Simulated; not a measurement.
ZrSeS: a layer's gap in an electric field

A free-standing slab of ZrSeS, 3 atoms in a cell of 3.603 × 3.603 Å, 3.26 Å thick (1H type), built from a prototype, its stability not tested in these runs. The program: PBE+D3(BJ), PAW, 420 eV, 9×9×1 mesh. A field x is applied in the vacuum along the normal, positive from the Se side to the S side, atoms held; the gap is the least over mesh and band path.

```tsv
x (V/Å)	gap y (eV)
-0.20	0.870
0.10	0.888
0.20	0.896
0.35	?
```

Q: Fit y = E0 + c1 x + c2 x² to the other rows, say what c1 and c2 tell, and predict the missing gap.

A: As many rows as coefficients, so the curve passes through them. y = 0.8810 + 0.06500 x + 0.05000 x². The linear term, 0.065 eV per V/Å, needs a layer whose two sides differ, so that the two edge states have their centres apart along the normal; the quadratic term, 6 meV at the largest field, is too small for rows at 1 meV to fix. At x = 0.35 the fit asked for gives 0.910 eV. The run gave 0.906 eV, so the fit is 0.004 eV too high, small in itself but 11 % of the span of the series.

Spin-orbit coupling is left out; it would lift a valence top of Se p states by 0.1 to 0.15 eV. Semilocal functionals give gaps under the measured ones; changes of the gap mostly carry over better.

Run times: 4 timed runs behind this (PBE+D3(BJ) single point; inputs of 3 atoms) took 21 to 22 s of wall time each, on one thread (processor not recorded). The program was a development build.
